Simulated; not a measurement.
## Transmission past a defect: Ta wire along [100], 4 atoms a period, O and O in place of neighbours Ta and Ta

Aim: how much does this defect scatter, and at which energies?

Calculated with an electronic-structure code; DFT PBE, plane waves, PAW; relaxation of a wire's period, in the first sound run; inputs show where later runs differ.

## 1. The structure

The cell holds 4 atoms: 4 Ta. Cell: a = 10.120 Å, b = 10.120 Å, c = 3.320 Å, α = 90.0°, β = 90.0°, γ = 90.0°. Vacuum lies along a and b. The structure's axis is c.

## 2. The relaxed wire

Band widths follow the bond lengths, so the wire is relaxed first. The atoms and the third cell vector are free; the box across stays fixed as vacuum. A Fermi-Dirac smearing is set since the result may be a metal. The pressure printed is a third of the stress's trace over the whole box, vacuum included; only the stress along the axis is relaxed.

File input.yaml:

```yaml
crystal:
  lattice:
    - [10.12, 0.0, 0.0]
    - [0.0, 10.12, 0.0]
    - [0.0, 0.0, 3.32]
  atoms:
    - { symbol: Ta, position: [0.335968379, 0.5, 0.0] }
    - { symbol: Ta, position: [0.664031621, 0.5, 0.0] }
    - { symbol: Ta, position: [0.5, 0.335968379, 0.5] }
    - { symbol: Ta, position: [0.5, 0.664031621, 0.5] }
kpoints:
  mp_grid: { grid: [1, 1, 25] }
scf:
  occupations: { method: fermi_dirac, width: 0.05 }
hamiltonian:
  xc: pbe
relax:
  cell: { fix: [a, b, alpha, beta, gamma] }
  max_steps: 60
```

On the command line:

```sh
dft run input.yaml --threads 4 --pin off --max-ram 16384MiB --backend cpu --events-out ev --progress --plain --runs-dir out
```

Numbers of over 12 decimals in the logs are rounded to 6 here.

Log:

```text
Engine: dft, aarch64-unknown-linux-gnu
Pseudopotentials: kind: paw
Pseudopotential: Ta, paw, valence charge 13, recommended cutoff 420 eV (normal), Ta.paw
Functional definition: PBE
  parameter kappa = 0.804
  parameter beta = 0.066725
  exchange = pbe_x(kappa = kappa, mu = beta*pi^2/3)
  correlation = pbe_c(beta = beta)
Crystal: 4 atoms, lattice volume = 340.016 Å³
Basis set: ecut = 420 eV, 6687 PW (Γ), exchange–correlation on 144×144×48 points (8 copies of the dense FFT grid, shifted against one another)
Bands: 32, of which v1, the nominal top of the filled ones, is band 26 counted from 1 (25 counted from 0)
Symmetry: 16 space group operations
Space group: P42/mmc (ITA 131), of the structure as read, at distance tolerance 7.0e-5 Å
k-points: 13 of 25
Non-local potential: Ta, projectors of the file, l = 0: 3, l = 1: 2, l = 2: 2, l = 3: 1
PAW form: soft (Blöchl's): semilocal exchange-correlation on the pseudo side does not see the compensation charge
PAW one-centre angular grid: Ta, 590 points (default); XC on 64 Gauss nodes
Initial density: superposition of atomic densities (neutral atoms: chi_scale 0, normalization atom), corrected by the library's trained network
Initial wavefunctions: pseudopotential atomic-orbital guess
Functional: x = pbe(κ = 0.804, μ = 0.219515), c = pbe(β = 0.066725)
SCF iter   1: F=—  HF=-39719.548986 eV  |F-HF|=—  |Δ(HF+E_count)|=         —  Δρ=4.90e-3  dr2=1.94e-1  ethr=1.77e-3  ⟨swp⟩=7.1  Hψ=1761  notcnv=0
preconditioner: auto → LDOS  [insulator: Δε(μ)=0.130 eV  Ē_g=2.732 eV  σ=0.050 eV  W_gap=0.57  n_scr=46 (ndim 8)  ℏωp=9.0 eV  f_vac=0.543  D(μ)=4.88/eV (n_scr^D=20)  ε∞_Penn≈11.9  β→1.0]
SCF iter   2: F=—  HF=-39719.536328 eV  |F-HF|=—  |Δ(HF+E_count)|=   1.27e-2  Δρ=1.94e-3  dr2=3.77e-2  ethr=3.74e-4  ⟨swp⟩=3.8  Hψ=804  notcnv=0
SCF iter   3: F=—  HF=-39719.534726 eV  |F-HF|=—  |Δ(HF+E_count)|=   1.60e-3  Δρ=9.42e-4  dr2=1.29e-2  ethr=7.25e-5  ⟨swp⟩=3.0  Hψ=768  notcnv=0
SCF iter   4: F=—  HF=-39719.533906 eV  |F-HF|=—  |Δ(HF+E_count)|=   8.20e-4  Δρ=3.98e-4  dr2=1.66e-3  ethr=2.48e-5  ⟨swp⟩=2.1  Hψ=578  notcnv=0
SCF iter   5: F=—  HF=-39719.533809 eV  |F-HF|=—  |Δ(HF+E_count)|=   9.76e-5  Δρ=8.48e-5  dr2=9.94e-5  ethr=3.20e-6  ⟨swp⟩=2.2  Hψ=502  notcnv=0
SCF iter   6: F=—  HF=-39719.533999 eV  |F-HF|=—  |Δ(HF+E_count)|=   1.90e-4  Δρ=1.52e-5  dr2=1.56e-6  ethr=1.91e-7  ⟨swp⟩=2.0  Hψ=549  notcnv=0
SCF iter   7: F=-39719.533999 eV  HF=-39719.533999 eV  |F-HF|=4.11e-8  |Δ(HF+E_count)|=   7.75e-7  Δρ=3.66e-6  dr2=5.38e-8  ethr=1.92e-10  ⟨swp⟩=4.5  Hψ=2107  notcnv=0
SCF 1 converged in 7 iterations: F = -39719.533999 eV  dr2 = 5.38e-8
  greatest PAW one-centre occupation: 0.999 electrons in one spin orbital (limit 2), on the Ta atom at site 3 (counted from 0), in its partial waves of l = 0
relax step   1: F+E_penalty+E_count = -39719.53399937 eV  Δ(F+E_penalty+E_count) = +0.000e0 eV  max|allowed force component| = 3.255e0 eV/Å  Δτ_max = 0.0000 Å  P = -6.114 GPa  Ω = 340.016 Å³  fix = [a, b, alpha, beta, gamma]  reactions: a -5.187, b -5.187 GPa  (7 SCF iters, dr2 threshold 1.00e-7 eV, accepted)
Crystal: 4 atoms, lattice volume = 332.255 Å³
Basis set: ecut = 420 eV, 6535 PW (Γ), exchange–correlation on 144×144×48 points (8 copies of the dense FFT grid, shifted against one another)
Initial density: handed on by an earlier stage of this run
Initial wavefunctions: those handed on with the density
SCF iter   1: F=—  HF=-39721.543820 eV  |F-HF|=—  |Δ(HF+E_count)|=         —  Δρ=1.55e-2  dr2=2.38e0  ethr=3.10e-3  ⟨swp⟩=11.8  Hψ=2321  notcnv=0
preconditioner: auto → LDOS  [metal: Δε(μ)=0.049 eV  Ē_g=3.550 eV  σ=0.050 eV  W_gap=0.24  n_scr=38 (ndim 8)  ℏωp=9.1 eV  f_vac=0.595  D(μ)=6.00/eV (n_scr^D=24)  β→1.0]
SCF iter   2: F=—  HF=-39721.361653 eV  |F-HF|=—  |Δ(HF+E_count)|=   1.82e-1  Δρ=1.10e-2  dr2=1.48e0  ethr=3.10e-3  ⟨swp⟩=3.9  Hψ=1005  notcnv=0  defer=2
SCF iter   3: F=—  HF=-39721.133868 eV  |F-HF|=—  |Δ(HF+E_count)|=   2.28e-1  Δρ=2.02e-3  dr2=4.20e-2  ethr=2.85e-3  ⟨swp⟩=3.2  Hψ=799  notcnv=0
SCF iter   4: F=—  HF=-39721.132360 eV  |F-HF|=—  |Δ(HF+E_count)|=   1.51e-3  Δρ=6.10e-4  dr2=2.41e-3  ethr=8.07e-5  ⟨swp⟩=2.4  Hψ=756  notcnv=0
SCF iter   5: F=—  HF=-39721.133514 eV  |F-HF|=—  |Δ(HF+E_count)|=   1.15e-3  Δρ=1.62e-4  dr2=1.56e-4  ethr=4.63e-6  ⟨swp⟩=2.2  Hψ=604  notcnv=0
SCF iter   6: F=—  HF=-39721.133778 eV  |F-HF|=—  |Δ(HF+E_count)|=   2.64e-4  Δρ=3.55e-5  dr2=4.13e-6  ethr=2.99e-7  ⟨swp⟩=2.4  Hψ=612  notcnv=0
SCF iter   7: F=-39721.133785 eV  HF=-39721.133785 eV  |F-HF|=1.54e-7  |Δ(HF+E_count)|=   6.59e-6  Δρ=6.36e-6  dr2=1.62e-7  ethr=7.69e-10  ⟨swp⟩=6.5  Hψ=1832  notcnv=0
SCF 2 converged in 7 iterations: F = -39721.133785 eV  dr2 = 1.62e-7
  greatest PAW one-centre occupation: 1.000 electrons in one spin orbital (limit 2), on the Ta atom at site 3 (counted from 0), in its partial waves of l = 0
relax step   2: F+E_penalty+E_count = -39721.13378505 eV  Δ(F+E_penalty+E_count) = -1.600e0 eV  max|allowed force component| = 4.878e-1 eV/Å  Δτ_max = 0.1911 Å  P = +0.107 GPa  Ω = 332.255 Å³  energy of the carried Pulay correction = +4.911e-4 eV  fix = [a, b, alpha, beta, gamma]  reactions: a +0.651, b +0.651 GPa  (7 SCF iters, dr2 threshold 4.00e-7 eV, accepted)
Crystal: 4 atoms, lattice volume = 315.672 Å³
Basis set: ecut = 420 eV, 6143 PW (Γ), exchange–correlation on 144×144×48 points (8 copies of the dense FFT grid, shifted against one another)
iter 1 solved again at ethr=1.96e-4 eV; its pass at ethr=3.10e-3 eV (dr2=1.02e-1 eV) is discarded
SCF iter   1: F=—  HF=-39721.186202 eV  |F-HF|=—  |Δ(HF+E_count)|=         —  Δρ=6.11e-3  dr2=1.02e-1  ethr=1.96e-4  ⟨swp⟩=1.7  Hψ=2718  notcnv=0
preconditioner: auto → LDOS  [metal: Δε(μ)=0.083 eV  Ē_g=3.230 eV  σ=0.050 eV  W_gap=0.39  n_scr=36 (ndim 8)  ℏωp=9.3 eV  f_vac=0.569  D(μ)=5.23/eV (n_scr^D=20)  β→1.0]
SCF iter   2: F=—  HF=-39721.187928 eV  |F-HF|=—  |Δ(HF+E_count)|=   1.73e-3  Δρ=3.14e-3  dr2=1.47e-1  ethr=1.96e-4  ⟨swp⟩=3.3  Hψ=890  notcnv=0
SCF iter   3: F=—  HF=-39721.163474 eV  |F-HF|=—  |Δ(HF+E_count)|=   2.45e-2  Δρ=9.00e-4  dr2=4.17e-3  ethr=1.96e-4  ⟨swp⟩=3.3  Hψ=878  notcnv=0
SCF iter   4: F=—  HF=-39721.163377 eV  |F-HF|=—  |Δ(HF+E_count)|=   9.62e-5  Δρ=1.89e-4  dr2=2.25e-4  ethr=8.02e-6  ⟨swp⟩=2.8  Hψ=833  notcnv=0
SCF iter   5: F=—  HF=-39721.163663 eV  |F-HF|=—  |Δ(HF+E_count)|=   2.86e-4  Δρ=5.64e-5  dr2=1.78e-5  ethr=4.32e-7  ⟨swp⟩=2.0  Hψ=549  notcnv=0
SCF iter   6: F=-39721.163674 eV  HF=-39721.163673 eV  |F-HF|=4.31e-7  |Δ(HF+E_count)|=   1.02e-5  Δρ=9.81e-6  dr2=3.12e-7  ethr=7.69e-10  ⟨swp⟩=5.0  Hψ=2066  notcnv=0
SCF 3 converged in 6 iterations: F = -39721.163674 eV  dr2 = 3.12e-7
relax step   3: F+E_penalty+E_count = -39721.16367364 eV  Δ(F+E_penalty+E_count) = -2.989e-2 eV  max|allowed force component| = 2.208e-1 eV/Å  Δτ_max = 0.0700 Å  P = -0.323 GPa  Ω = 315.672 Å³  energy of the carried Pulay correction = +1.579e-3 eV  fix = [a, b, alpha, beta, gamma]  reactions: a -0.378, b -0.378 GPa  (6 SCF iters, dr2 threshold 4.00e-7 eV, accepted)
[...]
relax step   4: F+E_penalty+E_count = -39721.17105353 eV  Δ(F+E_penalty+E_count) = -7.380e-3 eV  max|allowed force component| = 7.336e-2 eV/Å  Δτ_max = 0.0125 Å  P = +0.011 GPa  Ω = 316.604 Å³  energy of the carried Pulay correction = +1.517e-3 eV  fix = [a, b, alpha, beta, gamma]  reactions: a -0.143, b -0.143 GPa  (6 SCF iters, dr2 threshold 4.00e-7 eV, accepted)
[...]
relax step   5: F+E_penalty+E_count = -39721.03990766 eV  Δ(F+E_penalty+E_count) = +1.311e-1 eV  max|allowed force component| = 1.460e0 eV/Å  Δτ_max = 0.0829 Å  P = +1.528 GPa  Ω = 329.670 Å³  energy of the carried Pulay correction = +6.572e-4 eV  fix = [a, b, alpha, beta, gamma]  (7 SCF iters, dr2 threshold 3.36e-7 eV, rejected (line search))
[...]
relax step   6: F+E_penalty+E_count = -39721.19270372 eV  Δ(F+E_penalty+E_count) = -2.165e-2 eV  max|allowed force component| = 2.281e-2 eV/Å  Δτ_max = 0.0232 Å  P = -0.014 GPa  Ω = 322.866 Å³  energy of the carried Pulay correction = +1.101e-3 eV  fix = [a, b, alpha, beta, gamma]  reactions: a -0.062, b -0.062 GPa  (10 SCF iters, accepted)
[...]
relax step   7: F+E_penalty+E_count = -39721.19249426 eV  Δ(F+E_penalty+E_count) = +2.095e-4 eV  max|allowed force component| = 3.152e-2 eV/Å  Δτ_max = 0.0045 Å  P = -0.020 GPa  Ω = 324.181 Å³  energy of the carried Pulay correction = +1.014e-3 eV  fix = [a, b, alpha, beta, gamma]  (6 SCF iters, dr2 threshold 3.25e-8 eV, rejected (line search))
[...]
relax step   8: F+E_penalty+E_count = -39721.19290074 eV  Δ(F+E_penalty+E_count) = -1.970e-4 eV  max|allowed force component| = 5.659e-3 eV/Å  Δτ_max = 0.0023 Å  P = -0.015 GPa  Ω = 323.523 Å³  energy of the carried Pulay correction = +1.057e-3 eV  fix = [a, b, alpha, beta, gamma]  reactions: a -0.020, b -0.020 GPa  (8 SCF iters, accepted)
Initial wavefunctions: pseudopotential atomic-orbital guess (no wavefunctions were taken with the density)
iter 1 solved again at ethr=9.57e-8 eV; its pass at ethr=3.10e-3 eV (dr2=4.97e-5 eV) is discarded
SCF iter   1: F=—  HF=-39721.191908 eV  |F-HF|=—  |Δ(HF+E_count)|=         —  Δρ=4.02e-5  dr2=5.60e-7  ethr=9.57e-8  ⟨swp⟩=5.8  Hψ=3513  notcnv=0
preconditioner: auto → LDOS  [metal: Δε(μ)=0.092 eV  Ē_g=3.278 eV  σ=0.050 eV  W_gap=0.39  n_scr=38 (ndim 8)  ℏωp=9.2 eV  f_vac=0.583  D(μ)=4.96/eV (n_scr^D=20)  β→1.0]
SCF iter   2: F=—  HF=-39721.192068 eV  |F-HF|=—  |Δ(HF+E_count)|=   1.59e-4  Δρ=2.85e-6  dr2=1.11e-8  ethr=1.08e-9  ⟨swp⟩=2.4  Hψ=772  notcnv=0
SCF iter   3: F=—  HF=-39721.192068 eV  |F-HF|=—  |Δ(HF+E_count)|=  6.62e-10  Δρ=5.65e-7  dr2=1.39e-9  ethr=2.13e-11  ⟨swp⟩=2.8  Hψ=855  notcnv=0
SCF iter   4: F=—  HF=-39721.192068 eV  |F-HF|=—  |Δ(HF+E_count)|=  4.07e-10  Δρ=1.87e-7  dr2=4.46e-10  ethr=2.67e-12  ⟨swp⟩=2.6  Hψ=840  notcnv=0
SCF iter   5: F=-39721.192068 eV  HF=-39721.192068 eV  |F-HF|=2.18e-11  |Δ(HF+E_count)|=    0.00e0  Δρ=6.64e-8  dr2=1.25e-11  ethr=1.00e-12  ⟨swp⟩=4.2  Hψ=1881  notcnv=0
SCF 9 converged in 5 iterations: F = -39721.192068 eV  dr2 = 1.25e-11
relax step   9: F+E_penalty+E_count = -39721.19206754 eV  Δ(F+E_penalty+E_count) = +8.332e-4 eV  max|allowed force component| = 5.969e-3 eV/Å  Δτ_max = 0.0000 Å  P = -0.016 GPa  Ω = 323.523 Å³  fix = [a, b, alpha, beta, gamma]  reactions: a -0.020, b -0.020 GPa  stress off target by 9.36e-3 GPa on what of the cell is left free  SCF on the basis re-selected at this cell (its energy is not comparable with the rows above)  (5 SCF iters)
basis re-selected at this cell: Δ(F+E_penalty+E_count) = +8.332e-4 eV, ΔP = -0.001 GPa vs the last step (what re-selecting the basis moved, of the pressure what is left beyond the Pulay correction that the steps carried, after the strain that the cell walked since its last selection, with what the two solves' SCF thresholds leave and, on support functions, any second-order correction that the steps lacked; it is no m [...]
SCF converged after 5 iterations
Free energy (F): -39721.192068 eV
Harris-Foulkes:  -39721.192068 eV  (|F-HF|=2.18e-11)
Internal energy: -39721.151017 eV  (E = F + TS)
E sigma→0 (E₀):  -39721.171542 eV
Entropy (-TS):   -0.041050 eV (-10.263 meV/atom)
Fermi energy:    1.740860 eV
--- Per-component energies (eV) ---
  E_band       = -1317.107379
  E_kinetic    = 1457.241138
  E_local      = -14420.957641  (includes V_loc(G=0)·N_el)
  E_nonlocal   = 66.453650
  E_hartree    = 6418.763675
  E_xc         = -866.236003
  E_vxc        = -805.933977  (∫ρ·V_xc dr)
  E_paw        = -33587.010658  (= ΣΔE_a)
  E_vpaw       = -451.438269  (= ΣTr[D̂ρ^β])
  E_aug_tail   = 0.000594  (compensation charges beyond the density's cutoff)
  E_ewald      = 1210.594228
  E_smearing   = -0.041050  (= −TS)
  E_closure    = -0.000000  (closes the sum)
  Σ components = -39721.192068   (vs F -39721.192068, Δ=0.00e0)
--- Forces (eV/Å), atoms counted from 1 ---
  atom   1  Ta    -0.00596862    -0.00000000    -0.00000000
  atom   2  Ta     0.00596862     0.00000000    -0.00000000
  atom   3  Ta     0.00000000    -0.00596862    -0.00000000
  atom   4  Ta    -0.00000000     0.00596862    -0.00000000
  max |Σ_I F_I| component: 8.67e-19 eV/Å
--- Stress (GPa, compression-positive) ---
       -0.019537       0.000000       0.000000
        0.000000      -0.019537       0.000000
        0.000000       0.000000      -0.009357
  P = ⅓ Tr σ = -0.0161 GPa (-0.161 kbar)
--- Relaxed structure (8 steps of the walk, 6 accepted, 1 SCFs on fresh bases) ---
  F+E_penalty+E_count = -39721.19206754 eV   max|allowed force component| = 5.969e-3 eV/Å   (the final SCF, on the basis selected at the relaxed cell)
  cell:  # Å, volume = 323.5231 Å³
    - [10.12, 0.0, 0.0]
    - [0.0, 10.12, 0.0]
    - [0.0, 0.0, 3.158961]
  atoms:
    - { symbol: Ta, position: [0.351692, 0.500000, 0.0] }
    - { symbol: Ta, position: [0.648308, 0.500000, 0.0] }
    - { symbol: Ta, position: [0.500000, 0.351692, 0.5] }
    - { symbol: Ta, position: [0.500000, 0.648308, 0.5] }
```

Run time: 20 s. Hardware: 4 threads of Arm Neoverse V1, shared host; peak memory 0.67 GiB; 73 s of CPU time.

Step by step:

```csv
step,energy less that of the first step (eV),largest force component (eV/Å),pressure (GPa),volume (Å³)
1,0.0000,3.2554,-6.11,340.02
2,-1.5998,0.4878,0.11,332.25
3,-1.6297,0.2208,-0.32,315.67
4,-1.6371,0.0734,0.01,316.60
5,-1.5059,1.4602,1.53,329.67
6,-1.6587,0.0228,-0.01,322.87
7,-1.6585,0.0315,-0.02,324.18
8,-1.6589,0.0057,-0.01,323.52
9*,-1.6581,0.0060,-0.02,323.52
```

Relaxation steps marked * repeat the geometry before them on a plane-wave basis chosen anew for their cell, so energy and pressure can jump there. Relaxation steps 5, 7 were tried and not accepted.

Forces are held to the 16 operations that the run works with; a distortion that breaks them can't arise in this run.

```csv
cell as run,before,after,change
c (Å),3.320,3.159,-4.9 %
```

The atoms that moved most (Å, along periodic axes as changes of fractional coordinates times the final cell, across vacuum about the mean position):

```csv
atom,dx,dy,dz,length
Ta2,-0.159,0.000,0.000,0.159
Ta4,0.000,-0.159,0.000,0.159
Ta1,0.159,0.000,0.000,0.159
Ta3,0.000,0.159,0.000,0.159
```

The relaxed structure:

```xyz
4
Lattice="10.1200 0.0000 0.0000 0.0000 10.1200 0.0000 0.0000 0.0000 3.1590" Properties=species:S:1:pos:R:3
Ta    3.5591    5.0600    0.0000
Ta    6.5609    5.0600    0.0000
Ta    5.0600    3.5591    1.5795
Ta    5.0600    6.5609    1.5795
```

Numbers from this step:

| Quantity | Value |
| --- | --- |
| energy at zero smearing | -39721.1715 eV |
| cell length along the wire | 3.159 Å |

The cell's length comes to 3.159 Å with spin left out.

[end of part 1 of 4]

[Logs are printed without paths, hosts, clocks, repeated set-up lines and the standing remarks that a program may print on its own settings, such as how far it seeks lower states.]

[Hosts, paths, dates, database ids (printed as entryN), source tags and the programs' standing remarks are cut or masked in the printed files.]
